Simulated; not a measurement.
Theory: DFT PBE, scalar-relativistic, plane waves, PAW. Settings: cutoff 420 eV, Γ-centred meshes spaced at most about 0.3 Å⁻¹, and about 0.25 Å⁻¹ or finer for metals (2π included), Gaussian smearing. No spin polarisation.

These are static total energies at zero pressure.

Compare these two cells of Si₂Sn₅, each relaxed at this level.

A.

Space group P6/mmm (No. 191). a = 5.117 Å, b = 5.117 Å, c = 8.843 Å, α = 90.00°, β = 90.00°, γ = 120.00°
```json
{"atom": "Si", "site": "2c", "symmetry": "-6m2", "x": "0.3333", "y": "0.6667", "z": "0.0000"}
{"atom": "Sn", "site": "4h", "symmetry": "3m.", "x": "0.3333", "y": "0.6667", "z": "0.6911"}
{"atom": "Sn", "site": "1b", "symmetry": "6/mmm", "x": "0.0000", "y": "0.0000", "z": "0.5000"}
```

B.

Space group P4mm (No. 99). a = 4.574 Å, b = 4.574 Å, c = 10.320 Å, α = 90.00°, β = 90.00°, γ = 90.00°
```
atom  site  symmetry       x       y       z
  Si    1b       4mm  0.5000  0.5000  0.9205
  Si    1b       4mm  0.5000  0.5000  0.5666
  Sn    2c      2mm.  0.0000  0.5000  0.1005
  Sn    2c      2mm.  0.0000  0.5000  0.7271
  Sn    1b       4mm  0.5000  0.5000  0.3098
```

Question: Which is lower in energy, and by how much?

Answer: B is lower, by 8 meV/atom. A has space group P6/mmm (No. 191), 28.6 Å³/atom and no gap on its mesh; B has space group P4mm (No. 99), 30.8 Å³/atom and no gap. Counting Sn atoms around Si (those within 1.25 times the shortest such distance or 1.15 times the sum of covalent radii, 1.27 where that leaves under three; a slash parts the counts of unlike sites), A has Si 2 and B has Si 5/8. The lower one is the more open, so pressure narrows the difference. Even the lower one lies +0.39 eV/atom against the reference forms of the elements (uncorrected), so neither is stable at this level. In A, Si has 2 Sn at 2.73 Å and 3 Si at 2.95 Å; around Sn on a site of symmetry 3m lie 1 Si at 2.73 Å, 3 Sn at 2.95 Å and 4 Sn at 3.38–3.40 Å; Sn on a site of symmetry 6/mmm is surrounded by 12 Sn at 3.40 Å. In B, around Si on its first site lie 8 Sn at 2.95–3.04 Å; Si on its second site is surrounded by 1 Sn at 2.65 Å and 4 Sn at 2.82 Å; Sn on a site of symmetry 2mm is surrounded by 2 Si at 2.95 Å and 6 Sn at 3.15–3.23 Å; 2 more sites not described. Both come from invented guesses. The lowest form computed isn't among them: it has space group I4/mmm (No. 139), 25.1 Å³/atom and lies 104 meV/atom below the best shown.

For metals, differences of a few meV/atom aren't resolved. Cells relaxed within their symmetry can be saddle points. Some structure types and database cells were kept out of the candidates from the start, so a known form may be missing.
